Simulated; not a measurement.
All numbers below come from DFT PBE, scalar-relativistic, plane waves, PAW. Settings: cutoff 420 eV, Γ-centred meshes spaced at most about 0.3 Å⁻¹, and about 0.25 Å⁻¹ or finer for metals (2π included), Gaussian smearing. Collinear spin in cells that started with moments and kept them past the coarse steps, no spin elsewhere.

These are static total energies at zero pressure. All come from trial cells, and lower structures may exist.

Task: Which of these relaxed structures of Ti₂TeAs₂ is the lowest in energy?
A.

```cif
data_structure
_symmetry_space_group_name_H-M 'I4/mmm'
_symmetry_Int_Tables_number 139
_cell_length_a 4.7551
_cell_length_b 4.7551
_cell_length_c 8.9389
_cell_angle_alpha 90.000
_cell_angle_beta 90.000
_cell_angle_gamma 90.000
_cell_volume 202.12
loop_
_atom_site_label
_atom_site_type_symbol
_atom_site_symmetry_multiplicity
_atom_site_Wyckoff_symbol
_atom_site_fract_x
_atom_site_fract_y
_atom_site_fract_z
_atom_site_occupancy
Ti1 Ti 4 d 0.00000 0.50000 0.25000 1
Te1 Te 2 a 0.00000 0.00000 0.00000 1
As1 As 4 e 0.50000 0.50000 0.14023 1
```

B.

```cif
data_structure
_symmetry_space_group_name_H-M 'I4/mmm'
_symmetry_Int_Tables_number 139
_cell_length_a 3.7995
_cell_length_b 3.7995
_cell_length_c 13.3757
_cell_angle_alpha 90.000
_cell_angle_beta 90.000
_cell_angle_gamma 90.000
_cell_volume 193.09
loop_
_atom_site_label
_atom_site_type_symbol
_atom_site_symmetry_multiplicity
_atom_site_Wyckoff_symbol
_atom_site_fract_x
_atom_site_fract_y
_atom_site_fract_z
_atom_site_occupancy
Ti1 Ti 4 e 0.00000 0.00000 0.38849 1
Te1 Te 2 a 0.00000 0.00000 0.00000 1
As1 As 4 d 0.00000 0.50000 0.25000 1
```

C.

```cif
data_structure
_symmetry_space_group_name_H-M 'I4/mmm'
_symmetry_Int_Tables_number 139
_cell_length_a 5.1520
_cell_length_b 5.1520
_cell_length_c 9.0688
_cell_angle_alpha 90.000
_cell_angle_beta 90.000
_cell_angle_gamma 90.000
_cell_volume 240.71
loop_
_atom_site_label
_atom_site_type_symbol
_atom_site_symmetry_multiplicity
_atom_site_Wyckoff_symbol
_atom_site_fract_x
_atom_site_fract_y
_atom_site_fract_z
_atom_site_occupancy
Ti1 Ti 4 c 0.00000 0.50000 0.00000 1
Te1 Te 2 a 0.00000 0.00000 0.00000 1
As1 As 4 e 0.00000 0.00000 0.36203 1
```

D.

```cif
data_structure
_symmetry_space_group_name_H-M 'P4/mmm'
_symmetry_Int_Tables_number 123
_cell_length_a 4.5574
_cell_length_b 4.5574
_cell_length_c 5.0388
_cell_angle_alpha 90.000
_cell_angle_beta 90.000
_cell_angle_gamma 90.000
_cell_volume 104.66
loop_
_atom_site_label
_atom_site_type_symbol
_atom_site_symmetry_multiplicity
_atom_site_Wyckoff_symbol
_atom_site_fract_x
_atom_site_fract_y
_atom_site_fract_z
_atom_site_occupancy
Ti1 Ti 2 e 0.00000 0.50000 0.50000 1
Te1 Te 1 a 0.00000 0.00000 0.00000 1
As1 As 2 h 0.50000 0.50000 0.24157 1
```

Result: A. It has space group I4/mmm (No. 139); the next, B, with space group I4/mmm (No. 139), lies 45 meV/atom higher. Largest moments: A no spin, B 0.2 μB, D no spin, C 0.7 μB. Counting As or Te atoms around Ti (for each partner element, those within 1.25 times its shortest distance or 1.15 times the sum of covalent radii, where it is the nearest in units of that sum or under 1.3; a plus sign parts groups by distance over the sum of covalent radii), the lowest has Ti 4+4 and the next has Ti 8. The lowest holds As–As pairs (shortest 2.51 Å); in the next the shortest As–As distance is 2.69 Å, near bonding range too.

Weakly bound directions are ill-defined at this level, which has no dispersion term (I4/mmm at 24.1 Å³/atom), and this can change margins and order among such cells. These runs have no spin–orbit coupling, which can matter for Te. A magnetic state wasn't ruled out in cells without spin, among them I4/mmm at 20.2 Å³/atom. Another magnetic order may lie lower. Cells relaxed within their symmetry can be saddle points. Some candidate types were left out of the draw beforehand, so a known form may be missing.

Time and hardware: 4 of the runs behind this (PBE cell relaxation; inputs of 5 atoms) took 1.7 to 11 min of wall time each, on one thread of Arm Neoverse V1. Launch command: `dft run input.yaml --threads 1 --pin off --max-ram 2560MiB --backend cpu --events-out ev --progress --plain --runs-dir out`. The hosts were shared with other jobs. The program was a development build.
